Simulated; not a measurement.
# AlAs₄, before and after

The guess for AlAs₄ was made by a generator: species swapped into a database cell of Sn4Pd (Ccce, No. 68), with As on the Sn sites and Al on the Pd sites. The dimensions are guesses.

POSCAR.start

```
Al As
1.0
     3.09031   -5.54958    0.00000
     3.09031    5.54958    0.00000
     0.00000    0.00000    6.16214
Al As
2 8
Direct
  0.50000 0.50000 0.00000
  0.00000 0.00000 0.50000
  0.20292 0.45532 0.33032
  0.54468 0.79708 0.66968
  0.45532 0.20292 0.66968
  0.79708 0.54468 0.33032
  0.95532 0.70292 0.83032
  0.29708 0.04468 0.16968
  0.70292 0.95532 0.16968
  0.04468 0.29708 0.83032
```

These are results of an electronic-structure code, DFT PBE, scalar-relativistic, plane waves, PAW, not measurements. Cutoff 420 eV, Gaussian smearing, Γ-centred meshes. Cell and atoms relax first on a coarse mesh, the cell is then made exact in the group found at 0.06 to 0.08 Å, and last on a converged mesh; the steps can't lower the symmetry of their start. No spin polarisation.

POSCAR.end

```
Al As
1.0
     2.39371   -5.33022    0.00000
     2.39371    5.33022    0.00000
     0.00000    0.00000    9.14082
Al As
2 8
Direct
  0.50000 0.50000 0.00000
  0.00000 0.00000 0.50000
  0.21129 0.50213 0.38584
  0.49787 0.78871 0.61416
  0.50213 0.21129 0.61416
  0.78871 0.49787 0.38584
  0.00213 0.71129 0.88584
  0.28871 0.99787 0.11416
  0.71129 0.00213 0.11416
  0.99787 0.28871 0.88584
```

The symmetry stays Ccce (No. 68). The volume per atom grows by 10.4 %, from 21.1 to 23.3 Å³. The shortest distance goes from 2.68 Å (Al–As) to 2.45 Å (As–As).

For AlAs₄, the volume per atom is 23.3 Å³. The density is 4.7 g/cm³ and the formation energy is +0.01 eV/atom. The gap on the 8×8×4 mesh of the 10-atom cell is 0 eV (a metal).

The zero of energy is the elements' standard structures at the same level; no fitted shifts are applied. The formation energy is too near zero to say whether this cell lies below the elements.

The last run used Gaussian smearing of 0.10 eV. The k mesh leaves some 4 meV/atom of noise in the energy of each metallic cell. No dispersion correction is applied, so the spacing and binding between layers, chains or molecules are poorly described. The reference form of As is held partly by dispersion forces, which this level lacks. A structure relaxed within its symmetry needn't be a true minimum. Another cell of the same search, in P-3m1, lies 83 meV/atom lower, so this cell isn't the stable form at this level.

Timing: 3 of the runs behind this (PBE cell relaxation; inputs of 10 atoms) took 93 s to 13 min of wall time each, on one thread of Arm Neoverse V2. Launch command: `dft run input.yaml --threads 1 --pin off --max-ram 2560MiB --backend cpu --events-out ev --progress --plain --runs-dir out`. The hosts were shared, and the program was a development build.
